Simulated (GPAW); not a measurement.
Runs of GPAW 26.7.0 on AlO. The structure is cubic, space group Pm-3m (No. 221). The conventional cell has a = 2.769 Å, b = 2.769 Å, c = 2.769 Å, α = 90.00°, β = 90.00°, γ = 90.00°. Al (site symmetry m-3m) is surrounded by 8 O at 2.40 Å. Around O (site symmetry m-3m) lie 8 Al at 2.40 Å. The cell was built by a generator and needn't be a form met in nature.

```csv
level,potentials or basis,eigensolver,gap on the mesh (eV),pressure (GPa),relaxed volume (Å³/atom)
SCAN,"GPAW PAW data sets (gpaw-data 1.2.1), pw",-,none,0.1,10.26
LDA,"the program's PAW data sets (release 1.2.1) made for this functional, pw",-,none,0.0,9.99
TPSS,"GPAW PAW data sets (gpaw-data 1.2.1), pw",davidson,none,0.0,(b)
AM05,"PAW data sets generated in the run's folder for this functional, pw",-,none,0.1,10.28
PBEsol,"PAW data sets generated in the run's folder for this functional, pw",-,none,0.1,10.28
PW91,"PAW data sets generated in the run's folder for this functional, pw",-,none,-0.2,-
BLYP,"PAW data sets generated in the run's folder for this functional, pw",davidson,none,0.1,10.99
RPBE,"the program's PAW data sets (release 1.2.1) made for this functional, pw",-,none,0.1,(a)
```

Alike in all rows: task relaxation of cell and atoms; no spin polarisation; cell relaxed; k mesh 8 × 8 × 8; cutoff (eV) 800; smearing fermi-dirac 0.05 eV.

Estimate the missing entries.

(a) 10.88; (b) 10.41.

Caveats: the real-space grid changes only in steps as the cell moves; an odd number of electrons without spin polarisation forces a metal; a magnetic or distorted state may lie lower; the PAW data sets were made with another functional, which shifts forces and pressure a little (some runs); the relaxation stopped at its first step, so nothing moved (some runs).

A gap of «none» marks a metal or a gap under the smearing width.

Runs at the PBE level aren't shown here.

Run times: 8 timed runs behind this (inputs of 2 atoms) took 8.3 to 94 s of wall time each (median 20 s), on one thread of Arm Neoverse V2. Of these: PW91 cell relaxation, 8.3 s; BLYP cell relaxation, 16 s; PBEsol cell relaxation, 19 s; AM05 cell relaxation, 20 s; TPSS cell relaxation, 84 s; SCAN cell relaxation, 94 s. The times give a sense of scale, and aren't a controlled comparison. The hosts were shared with other jobs, which can slow a run.
